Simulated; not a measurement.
**Energy, volume and coordination in MoW3**

Level of theory: DFT PBE, scalar-relativistic, plane waves, PAW. All cells share a 420 eV cutoff and Γ-centred k meshes spaced about 0.3 Å⁻¹ or finer (0.25 for metals, 2π included). No spin polarisation.

All energies are static (0 K, no zero-point motion). Rows are sorted by volume; energies count from the lowest form computed. Coordination counts all near atoms (those within 1.25 times the shortest distance at each site; a plus sign parts nearer from farther groups).

```
row                     form    source  atoms   coordination  V (Å³/atom)  gap on mesh (eV)  ΔE (meV/atom)
  1                   P4/mmm  invented      4  Mo 8+6, W 8+6         16.0                 0              1
  2  BiF3 (D0_3) type, Fm-3m  invented      4  Mo 8+6, W 8+6         16.0                 0              0
  3                   P4/nmm  invented      8  Mo 8+6, W 8+6         16.1                 0              7
  4                     Cmmm  invented      4  Mo 8+6, W 8+6         16.1                 0              ?
  5          A15 type, Pm-3n  invented      8  Mo 12, W 2+12         16.3                 0            111
```

The cell of row 4:

```cif
data_structure
_symmetry_space_group_name_H-M 'Cmmm'
_symmetry_Int_Tables_number 65
_cell_length_a 3.1739
_cell_length_b 4.4953
_cell_length_c 9.0019
_cell_angle_alpha 90.000
_cell_angle_beta 90.000
_cell_angle_gamma 90.000
_cell_volume 128.44
loop_
_atom_site_label
_atom_site_type_symbol
_atom_site_symmetry_multiplicity
_atom_site_Wyckoff_symbol
_atom_site_fract_x
_atom_site_fract_y
_atom_site_fract_z
_atom_site_occupancy
Mo1 Mo 2 a 0.00000 0.00000 0.00000 1
W1 W 4 l 0.50000 0.00000 0.75066 1
W2 W 2 d 0.00000 0.00000 0.50000 1
```

Question: Estimate the missing energy, and say where the row ranks.

Answer: 10 meV/atom, which puts it level, within the accuracy, with row 3 and below row 5. Counting all near atoms, row 4 and the lowest form (row 2) both have Mo 8+6, W 8+6.

An observed structure of this formula, if there is one, may be missing.

For metals, differences of a few meV/atom aren't resolved. Spin–orbit coupling, which can matter for W, is left out. Cells relaxed within their symmetry can be saddle points. Some types were kept out of the candidates beforehand, so the set may lack a known form.

Wall times, where recorded: PBE cell relaxation (10 runs, 4 to 8 atoms), 8.9 s to 3.2 min each on one thread; PBE phonon run, 3.3 min on 3 threads. They ran on Arm Neoverse V1. Launch command of the longest: `dft run input.yaml --threads 3 --pin off --max-ram 7680MiB --backend cpu --events-out ev --progress --plain --runs-dir out`. This isn't a like-for-like benchmark. The hosts were shared, so the times are rough. The program was a development build.
